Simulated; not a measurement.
# BaO in the zincblende structure

Method: PBEsol, scalar-relativistic; no spin polarisation; PAW, 420 eV, Γ-centred 10×10×10 mesh, 0.05 eV Gaussian smearing. The datasets are the program's generated set soft_2.

```cif
data_structure
_symmetry_space_group_name_H-M 'F-43m'
_symmetry_Int_Tables_number 216
_cell_length_a 5.8618
_cell_length_b 5.8618
_cell_length_c 5.8618
_cell_angle_alpha 90.000
_cell_angle_beta 90.000
_cell_angle_gamma 90.000
_cell_volume 201.41
loop_
_atom_site_label
_atom_site_type_symbol
_atom_site_symmetry_multiplicity
_atom_site_Wyckoff_symbol
_atom_site_fract_x
_atom_site_fract_y
_atom_site_fract_z
_atom_site_occupancy
Ba1 Ba 4 a 0.00000 0.00000 0.00000 1
O1 O 4 d 0.25000 0.25000 0.75000 1
```

This is a trial structure: the heavier alkaline earths' oxides and chalcogenides take the rock-salt structure.

Which orbitals make up the states within about 0.6 eV of each band edge?

Valence edge: O 2p 93 %. Conduction edge: Ba 6s 74 %, O 2s 12 %. Shares are among the projected shells; the gap is 2.27 eV.

Density of states (tetrahedra, averaged over 0.4 eV; states/eV per cell of 2 atoms; energy in eV from the Fermi level):

```json
{"E (eV)": "-2.85", "DOS": "0.08"}
{"E (eV)": "-2.45", "DOS": "2.51"}
{"E (eV)": "-2.05", "DOS": "4.87"}
{"E (eV)": "-1.65", "DOS": "4.75"}
{"E (eV)": "-1.25", "DOS": "2.78"}
{"E (eV)": "-0.85", "DOS": "0.00"}
{"E (eV)": "-0.45", "DOS": "0.00"}
{"E (eV)": "-0.05", "DOS": "0.00"}
{"E (eV)": "0.35", "DOS": "0.00"}
{"E (eV)": "0.75", "DOS": "0.00"}
{"E (eV)": "1.15", "DOS": "0.01"}
{"E (eV)": "1.55", "DOS": "0.06"}
{"E (eV)": "1.95", "DOS": "0.12"}
{"E (eV)": "2.35", "DOS": "0.19"}
{"E (eV)": "2.75", "DOS": "0.92"}
{"E (eV)": "3.15", "DOS": "3.73"}
{"E (eV)": "3.55", "DOS": "2.20"}
{"E (eV)": "3.95", "DOS": "1.24"}
{"E (eV)": "4.35", "DOS": "0.88"}
{"E (eV)": "4.75", "DOS": "0.63"}
{"E (eV)": "5.15", "DOS": "1.25"}
```

Formal charges Ba²⁺, O²⁻ balance and leave closed shells on every ion, so a band insulator is expected, and the gap is 2.27 eV.

Crossing the gap moves an electron from the anion's filled p shell to the metal's empty orbitals, as in polar semiconductors.

Kohn–Sham gaps of semilocal functionals lie under measured ones, often by a third or more. Scalar-relativistic only: spin–orbit splittings of the heavy atoms' levels are missing.

Run time: the PBEsol single point behind this (2 atoms in its input) took 4.8 s of wall time on 4 threads (processor not recorded). The program was a development build.
